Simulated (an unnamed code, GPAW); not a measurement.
# Ballistic transport through biphenyl-4,4'-dithiol between two Al chains, from relaxation to T(E), part 3 of 5

Aim: the conductance of biphenyl-4,4'-dithiol between two Al chains after relaxation, and whether geometry, basis or functional moves it most.

GPAW 26.7.0 and the unnamed code; unnamed-code plane waves; relaxation of the junction with the lead ends held; PAW set soft_1 (the session's first sound run).

So far, transmission at the Fermi level (one spin): step 3 (plane-wave reference (PBE)) 0.00110. Also open channels of the lead at the Fermi level (one spin): step 3 2.

## (4) Double-zeta polarised basis

Localised orbitals split the wire into layers that couple to their neighbours alone, which is what the Green's function method needs; double zeta with polarisation is the usual level for numbers.

This step: GPAW LCAO, PAW setups; Landauer transmission from Green's functions with principal layers (ASE), zero bias (GPAW 26.7.0).

run.py reads:

```python
import json
import numpy as np
from ase import Atoms
from ase.transport.calculators import TransportCalculator
from gpaw import GPAW, FermiDirac
from gpaw.lcao.tools import get_lcao_hamiltonian
from scipy.linalg import eigh

# The junction with lead layers at both ends, along the third cell vector
device = Atoms(
    ['Al', 'Al', 'Al', 'Al', 'Al', 'Al', 'Al', 'S', 'H', 'C', 'H', 'C', 'C', 'C', 'C', 'H', 'C', 'H', 'H', 'C', 'C', 'H', 'C', 'C', 'H', 'C', 'C', 'H', 'S', 'Al', 'Al', 'Al', 'Al', 'Al', 'Al', 'Al'],
    positions=[
        [6.19777, 5.28618, 1.20000],
        [6.19777, 5.28618, 3.60000],
        [6.19777, 5.28618, 6.00000],
        [6.19777, 5.28618, 8.40000],
        [6.19777, 5.28618, 10.80000],
        [4.88688, 5.71717, 12.97799],
        [5.69350, 5.17889, 15.43852],
        [4.15881, 5.67289, 16.99549],
        [6.64075, 6.41151, 18.45901],
        [4.80652, 5.27432, 18.61378],
        [3.07007, 4.08974, 19.11117],
        [6.01998, 5.78426, 19.09982],
        [4.01063, 4.50324, 19.47533],
        [6.41632, 5.53268, 20.41267],
        [4.41229, 4.26296, 20.78662],
        [7.34844, 5.97229, 20.77006],
        [5.62054, 4.77660, 21.29381],
        [3.78002, 3.64210, 21.42286],
        [8.15635, 4.47481, 22.27817],
        [6.03117, 4.53297, 22.69595],
        [7.38773, 4.40634, 23.04986],
        [4.02130, 4.52252, 23.50705],
        [5.08315, 4.40495, 23.72939],
        [7.77887, 4.15379, 24.36166],
        [8.83728, 4.04466, 24.60077],
        [5.46443, 4.14138, 25.04398],
        [6.82094, 4.01000, 25.37921],
        [4.69927, 4.02336, 25.81359],
        [7.39464, 3.55047, 27.00572],
        [6.33816, 4.77887, 28.55405],
        [7.04725, 4.17043, 31.02287],
        [6.19777, 5.28618, 33.18128],
        [6.19777, 5.28618, 35.58128],
        [6.19777, 5.28618, 37.98128],
        [6.19777, 5.28618, 40.38128],
        [6.19777, 5.28618, 42.78128]],
    cell=[[12.39554, 0.0, 0.0], [0.0, 10.57236, 0.0], [0.0, 0.0, 43.98128]],
    pbc=True)

# One principal layer of the lead: the first 4 atoms of the device
lead = Atoms(
    ['Al', 'Al', 'Al', 'Al'],
    positions=[
        [6.19777, 5.28618, 1.20000],
        [6.19777, 5.28618, 3.60000],
        [6.19777, 5.28618, 6.00000],
        [6.19777, 5.28618, 8.40000]],
    cell=[[12.39554, 0.0, 0.0], [0.0, 10.57236, 0.0], [0.0, 0.0, 9.6]],
    pbc=True)

settings = dict(mode='lcao', basis='dzp', xc='PBE', h=0.2,
                occupations=FermiDirac(0.1), maxiter=250,
                mixer=dict(beta=0.1, nmaxold=8, weight=100.0),
                convergence=dict(density=0.0001))
energies = np.arange(-2, 2 + 1e-9, 0.025)
eta = 0.0001
n1, n2 = 1, 1
# k and -k transmit alike, so half of the mesh across the current serves
mesh = [(i, j) for i in range(n1) for j in range(n2) if (i, j) <= (-i % n1, -j % n2)]
weights = np.array([1 if (i, j) == (-i % n1, -j % n2) else 2 for i, j in mesh]) / (n1 * n2)


def ground_state(atoms, size, txt):
    atoms.calc = GPAW(kpts={'size': size, 'gamma': True}, symmetry={'tolerance': 1e-3}, txt=txt, **settings)
    atoms.get_potential_energy()
    return atoms.calc.get_fermi_level()


def blocks(atoms, fermi, points, nz, cells):
    """H - E_F S and S between cell 0 and the cells above it, at each point across the current."""
    kz = np.arange(nz) / nz
    calc = atoms.calc.fixed_density(kpts=[(*k, z) for k in points for z in kz], symmetry='off', txt=None)
    H, S = get_lcao_hamiltonian(calc)
    H = (H - fermi * S).reshape(len(H), len(points), nz, *S.shape[1:])
    S = S.reshape(H.shape[1:])
    phases = [np.exp(-2j * np.pi * kz * R) / nz for R in cells]
    return [(np.einsum('skzij,z->ksij', H, p), np.einsum('kzij,z->kij', S, p)) for p in phases]


def pair(a, b):
    return np.block([[a, b], [b.T.conj(), a]])


def count_channels(h, s, cells, nk=240):
    """Half the number of times that the lead's bands cross each energy, unfolded to its shortest repeat."""
    b = len(h) // cells
    bands = []
    for k in (np.arange(nk + 1) + 0.5) / nk:
        hk, sk = h[:b, :b].copy(), s[:b, :b].copy()
        for R in range(1, cells):
            phase, block = np.exp(2j * np.pi * k * R), slice(R * b, (R + 1) * b)
            hk += h[:b, block] * phase + (h[:b, block] * phase).T.conj()
            sk += s[:b, block] * phase + (s[:b, block] * phase).T.conj()
        w, u = eigh(sk)
        x = u[:, w > 1e-5] / w[w > 1e-5]**0.5  # drop near-dependent combinations
        bands.append(np.r_[eigh(x.T.conj() @ hk @ x, eigvals_only=True), [1e9] * (w <= 1e-5).sum()])
    below = np.array(bands)[:, :, None] < energies
    return (below[1:] != below[:-1]).sum((0, 1)) / 2


fermi_lead = ground_state(lead, (1, 1, 12), 'lead.txt')
fermi_device = ground_state(device, (1, 1, 2), 'device.txt')
T, channels, eigen, tail, misfit, shifts = [], [], [], 0.0, 0.0, []
for first in range(0, len(mesh), 85):
    points = [(i / n1, j / n2) for i, j in mesh[first:first + 85]]
    (H0k, S0k), (H1k, S1k), (H2k, _) = blocks(lead, fermi_lead, points, 5, range(3))
    [(Hk, Sk)] = blocks(device, fermi_device, points, 2, [0])
    tail = max(tail, abs(H2k).max())
    for H0, S0, H1, S1, H, S in zip(H0k, S0k, H1k, S1k, Hk, Sk):
        n = len(S0)
        # Shift the lead onto the potential of the device's first layer
        shift = ((H[:, 0, 0] - H0[:, 0, 0]) / S0[0, 0]).real.mean()
        shifts.append(shift)
        misfit = max(misfit, abs(H[:, :n, :n] - H0 - shift * S0).max())
        Tk, Ck, Ek = [], [], []
        for s in range(len(H)):
            t = s % len(H0)  # a lead without moments serves both spins
            h1, s1 = pair(H0[t] + shift * S0, H1[t] + shift * S1), pair(S0, S1)
            leads = dict(h1=h1, s1=s1, energies=energies, eta=eta, eta1=eta, eta2=eta)
            calc = TransportCalculator(h=H[s], s=S, eigenchannels=3, **leads)
            Tk.append(calc.get_transmission())
            Ek.append(np.sort(calc.eigenchannels_ne, axis=0)[::-1])
            Ck.append(count_channels(h1, s1, 8))
        T.append(Tk)
        channels.append(Ck)
        eigen.append(Ek)
T, channels = np.array(T), np.array(channels)
mean, open_channels = np.einsum('kse,k->se', T, weights), np.einsum('kse,k->se', channels, weights)

print(f'basis functions: device {len(S)}, principal layer {n}')
print(f'Fermi level: lead {fermi_lead:.4f} eV, device {fermi_device:.4f} eV; lead shifted by {np.mean(shifts):.4f} eV')
print(f'largest coupling past the next layer {tail:.2e} eV, largest misfit of the first layer {misfit:.3f} eV')
print('  E-E_F (eV)   ' + 'T (one spin)  channels')
for e, t, c in zip(energies, mean.T, open_channels.T):
    print(f'{e:10.3f}  ', *[f'{x:11.4e}' for x in t], *[f'{x:9.4f}' for x in c])

kT = 8.617333e-5 * 300
fine = np.linspace(energies[0], energies[-1], 4001)
both = np.exp(np.interp(fine, energies, np.log(np.maximum(mean.sum(0) * 2 / len(mean), 1e-30))))
fermi = lambda mu: 1 / (1 + np.exp(np.clip((fine - mu) / kT, -200, 200)))
slope = fermi(0) * (1 - fermi(0)) / kT
G = np.trapezoid(both * slope, fine) / 2
seebeck = -np.trapezoid(both * slope * fine, fine) / (2 * G * 300) * 1e6
print(f'conductance at 300 K: {G:.5g} G0 a cell; thermopower {seebeck:.4g} uV/K')
bias = [0.1, 0.2, 0.5, 1.0, 1.5, 2.0]
current = [38.74 * np.trapezoid(both * (fermi(V / 2) - fermi(-V / 2)), fine) for V in bias]
for V, I in zip(bias, current):
    print(f'current from the zero-bias T(E) at {V} V: {I:.5g} uA')
zero = abs(energies).argmin()
json.dump(dict(energies=energies.tolist(), T=mean.tolist(), channels=open_channels.tolist(), G=G, seebeck=seebeck,
               bias=bias, current=current, tail=tail, misfit=misfit, shift=np.mean(shifts), n_device=len(S), n_lead=n,
               fermi=[fermi_lead, fermi_device], energy=device.get_potential_energy(),
               moments=device.get_magnetic_moments().tolist(), mesh=mesh, weights=weights.tolist(),
               T_k=T[:, :, zero].tolist(), eigen=np.array(eigen[0]).tolist()), open('result.json', 'w'))
```

Run with:

```sh
> OMP_NUM_THREADS=1 OPENBLAS_NUM_THREADS=1 python run.py
```

The log of the run:

```text
basis functions: device 404, principal layer 52
Fermi level: lead -3.5302 eV, device -3.3046 eV; lead shifted by 0.0179 eV
largest coupling past the next layer 1.29e-15 eV, largest misfit of the first layer 0.065 eV
  E-E_F (eV)   T (one spin)  channels
    -2.000    3.8096e-02    1.0000
    -1.975    1.6720e-01    1.0000
    -1.950    6.9615e-01    1.0000
    -1.925    8.5581e-01    1.0000
    -1.900    5.7742e-01    1.0000
    -1.875    4.5398e-01    1.0000
    -1.850    4.1269e-01    1.0000
    -1.825    4.0966e-01    1.0000
    -1.800    4.2768e-01    1.0000
    -1.775    4.5835e-01    1.0000
    -1.750    4.9582e-01    1.0000
    -1.725    5.3480e-01    1.0000
    -1.700    5.7010e-01    1.0000
    -1.675    5.9697e-01    1.0000
    -1.650    6.1153e-01    1.0000
    -1.625    6.1111e-01    1.0000
[...]
1.825    6.1172e-02    3.0000
     1.850    7.5432e-02    3.0000
     1.875    9.4502e-02    3.0000
     1.900    1.2050e-01    3.0000
     1.925    1.5666e-01    3.0000
     1.950    2.0794e-01    3.0000
     1.975    2.8175e-01    3.0000
     2.000    3.8813e-01    3.0000
conductance at 300 K: 0.0012513 G0 a cell; thermopower -8.439 uV/K
current from the zero-bias T(E) at 0.1 V: 0.0096268 uA
current from the zero-bias T(E) at 0.2 V: 0.018867 uA
current from the zero-bias T(E) at 0.5 V: 0.042341 uA
current from the zero-bias T(E) at 1.0 V: 0.074166 uA
current from the zero-bias T(E) at 1.5 V: 0.11435 uA
current from the zero-bias T(E) at 2.0 V: 0.1647 uA
```

Hardware: 1 thread of Arm Neoverse V1, shared host.

This step gave:

```
conductance                                    : 0.001251 G₀
thermopower                                    : -8.439 μV/K
largest coupling past the next principal layer : 1.29e-15 eV
largest misfit of the first principal layer    : 0.06482 eV
shift that aligns the lead                     : 0.01795 eV
basis functions of the junction                : 404
basis functions of a principal layer           : 52
transmission at the Fermi level (one spin)     : 0.001277
```

One spin. Table of transmission, zone mean by energy, zero at the Fermi level:

```
energy (eV)  transmission, zone mean
     -2.000                   0.0381
     -1.925                    0.856
     -1.800                    0.428
     -1.650                    0.612
     -1.600                    0.594
     -1.400                    0.158
     -1.200                   9.3e-8
     -1.000                  2.5e-11
     -0.800                  4.2e-12
     -0.600                  2.4e-10
     -0.400                  1.3e-11
     -0.200                   5.9e-4
      0.000                  0.00128
      0.200                  0.00131
      0.400                  0.00154
      0.600                  0.00203
      0.800                  0.00243
      1.000                  0.00302
      1.200                  0.00424
      1.400                  0.00705
      1.600                   0.0153
      1.800                   0.0503
      2.000                    0.388
```

Crossings of the lead's bands, unfolded to its shortest repeat. Table of open channels, zone mean by energy, zero at the Fermi level:

```
energy (eV)  open channels, zone mean
     -2.000                         1
     -1.900                         1
     -1.800                         1
     -1.700                         1
     -1.600                         1
     -1.500                         1
     -1.400                         1
     -1.300                         1
     -1.200                         0
     -1.100                         0
     -1.000                         0
     -0.900                         0
     -0.800                         0
     -0.700                         0
     -0.600                         0
     -0.500                         0
     -0.400                         0
     -0.300                         2
     -0.200                         2
     -0.100                         2
      0.000                         2
      0.100                         2
      0.200                         2
      0.300                         2
      0.400                         2
      0.500                         2
      0.600                         2
      0.700                         2
      0.800                         2
      0.900                         2
      1.000                         3
      1.100                         3
      1.200                         3
      1.300                         3
      1.400                         3
      1.500                         3
      1.600                         3
      1.700                         3
      1.800                         3
      1.900                         3
      2.000                         3
```

Not self-consistent under bias; the bias window is split evenly. Current through one cell, from the zero-bias transmission against bias:

```
bias (V)  current through one cell, from the zero-bias transmission (nA)
   0.100                                                            9.63
   0.200                                                            18.9
   0.500                                                            42.3
   1.000                                                            74.2
   1.500                                                             114
   2.000                                                             165
```

Transmission of the three most open eigenchannels against energy, zero at the Fermi level:

```
energy (eV)  channel 1  channel 2  channel 3
     -2.000     0.0381          0          0
     -1.800      0.428          0          0
     -1.600      0.594          0          0
     -1.400      0.158          0          0
     -1.200     9.3e-8          0          0
     -1.000    2.5e-11          0          0
     -0.800    4.2e-12          0          0
     -0.600    2.4e-10          0          0
     -0.400    1.3e-11          0          0
     -0.200     5.9e-4     2.1e-7          0
      0.000    0.00128     3.2e-7          0
      0.200    0.00131     3.2e-8          0
      0.400    0.00154     2.7e-7          0
      0.600    0.00203     1.8e-6          0
      0.800    0.00242     4.6e-6          0
      1.000    0.00301     1.1e-5     3.1e-8
      1.200    0.00422     1.8e-5     4.0e-7
      1.400    0.00702     2.4e-5     1.7e-6
      1.600     0.0152     2.8e-5     4.3e-6
      1.800     0.0503     3.1e-5     8.6e-6
      2.000      0.388     3.6e-5     1.6e-5
```

At the Fermi level T is 0.00128 against 0.00110 in plane waves. Couplings past the next layer reach 1.3e-15 eV, small enough to drop; the matrix elements of the cell's first layer differ from the bulk lead's by up to 0.065 eV. That layer keeps its own values in the calculation, and only beyond it is the lead taken as perfect. The Fermi levels of lead and junction count from different zeros of potential, one for each periodic cell; with both set to zero, the small remaining shift is what aligns them. By hand: G = 0.001251 × 77.48 μS = 0.0969 μS, a resistance of 10314 kΩ; at 0.1 V a linear junction would pass 0.00969 μA, and the integral over the bias window gives 0.00963 μA. Mott's formula, S = -(π²/3)(k_B²T/e) d ln T/dE, has the prefactor 7.33 μV/K·eV at 300 K; T = 0.001238 at -0.025 eV and 0.001301 at 0.025 eV give a slope of 0.992 per eV and S = -7.27 μV/K, beside -8.44 μV/K from the thermal integral, which interpolates the same grid.

## (5) GPAW, szp: basis = "szp(dzp)"

One radial function a shell plus polarisation makes the matrices smaller; the question is what that costs.

Edit run.py of step 4 so:

```diff
@@ -62,3 +62,3 @@
 
-settings = dict(mode='lcao', basis='dzp', xc='PBE', h=0.2,
+settings = dict(mode='lcao', basis='szp(dzp)', xc='PBE', h=0.2,
                 occupations=FermiDirac(0.1), maxiter=250,
```

The log of the run:

```text
basis functions: device 284, principal layer 36
Fermi level: lead -4.0293 eV, device -3.8033 eV; lead shifted by 0.0256 eV
largest coupling past the next layer 1.42e-15 eV, largest misfit of the first layer 0.074 eV
  E-E_F (eV)   T (one spin)  channels
    -2.000    1.4118e-01    1.0000
    -1.975    1.8944e-01    1.0000
    -1.950    2.5727e-01    1.0000
[...]
1.975    4.3043e-01    3.0000
     2.000    2.4818e-01    3.0000
conductance at 300 K: 0.0019751 G0 a cell; thermopower -19.58 uV/K
current from the zero-bias T(E) at 0.1 V: 0.015207 uA
current from the zero-bias T(E) at 0.2 V: 0.029898 uA
current from the zero-bias T(E) at 0.5 V: 0.070267 uA
current from the zero-bias T(E) at 1.0 V: 0.15362 uA
current from the zero-bias T(E) at 1.5 V: 0.31841 uA
current from the zero-bias T(E) at 2.0 V: 0.7413 uA
```

This step gave:

```
conductance                                    : 0.001975 G₀
thermopower                                    : -19.58 μV/K
largest coupling past the next principal layer : 1.42e-15 eV
largest misfit of the first principal layer    : 0.07358 eV
shift that aligns the lead                     : 0.02556 eV
basis functions of the junction                : 284
basis functions of a principal layer           : 36
transmission at the Fermi level (one spin)     : 0.002014
```

The conductance, 0.00198 G₀, lies 58 % above that of the dzp run.

## (6) GPAW, sz: basis = "sz(dzp)"

One function for each valence shell of the setup, as for a first survey of a large system.

Edit run.py of step 5 so:

```diff
@@ -62,3 +62,3 @@
 
-settings = dict(mode='lcao', basis='szp(dzp)', xc='PBE', h=0.2,
+settings = dict(mode='lcao', basis='sz(dzp)', xc='PBE', h=0.2,
                 occupations=FermiDirac(0.1), maxiter=250,
```

The log of the run:

```text
basis functions: device 120, principal layer 16
Fermi level: lead -4.2983 eV, device -4.0325 eV; lead shifted by 0.0344 eV
largest coupling past the next layer 8.64e-16 eV, largest misfit of the first layer 0.092 eV
  E-E_F (eV)   T (one spin)  channels
    -2.000    5.6699e-01    1.0000
    -1.975    7.5606e-01    1.0000
    -1.950    8.9011e-01    1.0000
[...]
1.975    3.2658e-01    3.0000
     2.000    7.0369e-01    3.0000
conductance at 300 K: 0.0030991 G0 a cell; thermopower -20.99 uV/K
current from the zero-bias T(E) at 0.1 V: 0.023886 uA
current from the zero-bias T(E) at 0.2 V: 0.047093 uA
current from the zero-bias T(E) at 0.5 V: 0.11179 uA
current from the zero-bias T(E) at 1.0 V: 0.24369 uA
current from the zero-bias T(E) at 1.5 V: 0.50783 uA
current from the zero-bias T(E) at 2.0 V: 1.2252 uA
```

This step gave:

```yaml
conductance: 0.003099 G₀
thermopower: -20.99 μV/K
largest_coupling_past_the_next_principal_layer: 8.64e-16 eV
largest_misfit_of_the_first_principal_layer: 0.09244 eV
shift_that_aligns_the_lead: 0.03444 eV
basis_functions_of_the_junction: 120
basis_functions_of_a_principal_layer: 16
transmission_at_the_fermi_level_one_spin: 0.003150
```

One spin. Transmission, zone mean against energy, zero at the Fermi level:

```
energy (eV)  transmission, zone mean
     -2.000                    0.567
     -1.900                    0.962
     -1.800                    0.964
     -1.700                    0.158
     -1.600                   2.7e-9
     -1.500                  5.8e-11
     -1.400                  6.1e-12
     -1.300                  1.4e-12
     -1.200                        0
     -1.100                        0
     -1.000                        0
     -0.900                        0
     -0.800                  1.4e-12
     -0.700                  3.8e-10
     -0.600                  2.2e-12
     -0.500                        0
     -0.400                  6.1e-11
     -0.300                   4.9e-4
     -0.200                   1.0e-3
     -0.100                  0.00205
      0.000                  0.00315
      0.100                  0.00383
      0.200                  0.00436
      0.300                  0.00521
      0.400                  0.00672
      0.500                  0.00905
      0.600                   0.0122
      0.700                   0.0164
      0.800                   0.0237
      0.900                   0.0365
      1.000                   0.0636
      1.100                    0.135
      1.200                    0.393
      1.300                    0.994
      1.400                    0.440
      1.500                    0.177
      1.600                   0.0969
      1.700                   0.0655
      1.800                   0.0580
      1.900                    0.955
      2.000                    0.704
```

The conductance, 0.00310 G₀, lies 148 % above that of the dzp run.

(Part 3 of 5 ends here.)

[Logs are printed without paths, hosts, clocks, repeated set-up lines and the standing remarks that a program may print on its own settings, such as how far it seeks lower states.]

[Hosts, paths, dates, database ids (printed as entryN), source tags and the programs' standing remarks are cut or masked in the printed files.]
